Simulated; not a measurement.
All numbers below come from DFT PBE, scalar-relativistic, plane waves, PAW. Settings: cutoff 420 eV, Γ-centred meshes spaced at most about 0.3 Å⁻¹, and about 0.25 Å⁻¹ or finer for metals (2π included), Gaussian smearing. No spin polarisation in the final relaxations.

Each of these unrelaxed guesses is relaxed in cell and atoms within its symmetry. A guess keeps its type if space group and coordination stay and the shape of the cell changes little (axis ratios within about 15 %, angles within 6°); the volume may change.

1. Sn3C

```cif
data_structure
_symmetry_space_group_name_H-M 'Pm-3n'
_symmetry_Int_Tables_number 223
_cell_length_a 5.7174
_cell_length_b 5.7174
_cell_length_c 5.7174
_cell_angle_alpha 90.000
_cell_angle_beta 90.000
_cell_angle_gamma 90.000
_cell_volume 186.89
loop_
_atom_site_label
_atom_site_type_symbol
_atom_site_symmetry_multiplicity
_atom_site_Wyckoff_symbol
_atom_site_fract_x
_atom_site_fract_y
_atom_site_fract_z
_atom_site_occupancy
Sn1 Sn 6 c 0.25000 0.00000 0.50000 1
C1 C 2 a 0.00000 0.00000 0.00000 1
```

2. BW3

```cif
data_structure
_symmetry_space_group_name_H-M 'P6_3/mmc'
_symmetry_Int_Tables_number 194
_cell_length_a 2.8971
_cell_length_b 2.8971
_cell_length_c 13.9393
_cell_angle_alpha 90.000
_cell_angle_beta 90.000
_cell_angle_gamma 120.000
_cell_volume 101.32
loop_
_atom_site_label
_atom_site_type_symbol
_atom_site_symmetry_multiplicity
_atom_site_Wyckoff_symbol
_atom_site_fract_x
_atom_site_fract_y
_atom_site_fract_z
_atom_site_occupancy
B1 B 2 a 0.00000 0.00000 0.00000 1
W1 W 4 f 0.33333 0.66667 0.08889 1
W2 W 2 d 0.33333 0.66667 0.75000 1
```

3. LaS3

```cif
data_structure
_symmetry_space_group_name_H-M 'P4/mmm'
_symmetry_Int_Tables_number 123
_cell_length_a 2.9355
_cell_length_b 2.9355
_cell_length_c 11.8716
_cell_angle_alpha 90.000
_cell_angle_beta 90.000
_cell_angle_gamma 90.000
_cell_volume 102.30
loop_
_atom_site_label
_atom_site_type_symbol
_atom_site_symmetry_multiplicity
_atom_site_Wyckoff_symbol
_atom_site_fract_x
_atom_site_fract_y
_atom_site_fract_z
_atom_site_occupancy
La1 La 1 a 0.00000 0.00000 0.00000 1
S1 S 2 g 0.00000 0.00000 0.21363 1
S2 S 1 b 0.00000 0.00000 0.50000 1
```

4. HfC5

```cif
data_structure
_symmetry_space_group_name_H-M 'R-3m:H'
_symmetry_Int_Tables_number 166
_cell_length_a 4.8486
_cell_length_b 4.8486
_cell_length_c 12.3663
_cell_angle_alpha 90.000
_cell_angle_beta 90.000
_cell_angle_gamma 120.000
_cell_volume 251.77
loop_
_atom_site_label
_atom_site_type_symbol
_atom_site_symmetry_multiplicity
_atom_site_Wyckoff_symbol
_atom_site_fract_x
_atom_site_fract_y
_atom_site_fract_z
_atom_site_occupancy
Hf1 Hf 3 a 0.00000 0.00000 0.00000 1
C1 C 9 e 0.50000 0.00000 0.00000 1
C2 C 6 c 0.33333 0.66667 0.87022 1
```

5. BW3

```cif
data_structure
_symmetry_space_group_name_H-M 'P4/mmm'
_symmetry_Int_Tables_number 123
_cell_length_a 4.2959
_cell_length_b 4.2959
_cell_length_c 3.3610
_cell_angle_alpha 90.000
_cell_angle_beta 90.000
_cell_angle_gamma 90.000
_cell_volume 62.03
loop_
_atom_site_label
_atom_site_type_symbol
_atom_site_symmetry_multiplicity
_atom_site_Wyckoff_symbol
_atom_site_fract_x
_atom_site_fract_y
_atom_site_fract_z
_atom_site_occupancy
B1 B 1 d 0.50000 0.50000 0.50000 1
W1 W 1 b 0.00000 0.00000 0.50000 1
W2 W 2 f 0.00000 0.50000 0.00000 1
```

Q: Which guesses survive the relaxation?

A: Guesses 1, 2 and 5 keep their type.

```csv
guess,kept,start group,end group,V start (Å³/atom),V end,"b/a and c/a, end over start",nearest neighbours start,nearest neighbours end
1,yes,Pm-3n,Pm-3n,23.4,23.0,"1.00, 1.00","C 12, Sn 6","C 12, Sn 6"
2,yes,P6_3/mmc,P6_3/mmc,12.7,14.0,"1.00, 0.98","B 6, W 3/12","B 6, W 3/12"
3,no,P4/mmm,P4/mmm,25.6,33.9,"1.00, 0.63","La 2, S 1/4","La 2, S 1/2"
4,no,R-3m,R-3m,14.0,9.0,"1.00, 0.61","C 3/8, Hf 8","C 2/3, Hf 8"
5,yes,P4/mmm,P4/mmm,15.5,14.0,"1.00, 1.05","B 12, W 12","B 12, W 12"
```

Neighbours count within 15 % of an atom's shortest distance; end groups are read at 0.02 Å (0.05 Å in metals).

Spin–orbit coupling, which can matter for Hf and W, is left out. In LaS3 P4/mmm an odd number of electrons in the primitive cell allows no gap without spin; a larger cell or a magnetic state could open one. A magnetic state wasn't ruled out in cells without spin, among them LaS3 P4/mmm, BW3 P4/mmm. Cells relaxed within their symmetry can be saddle points.

In counts of neighbours, a slash parts the counts of unlike sites.

Timing: 5 of the runs behind this (PBE cell relaxation; inputs of 4 to 8 atoms) took 49 s to 2.4 min of wall time each (median 2 min), on one thread of various AMD EPYC, Arm Neoverse and Intel Xeon processors. Launch command: `dft run input.yaml --threads 1 --pin off --max-ram 2560MiB --backend cpu --events-out ev --progress --plain --runs-dir out`. The hosts were shared, and the program was a development build.
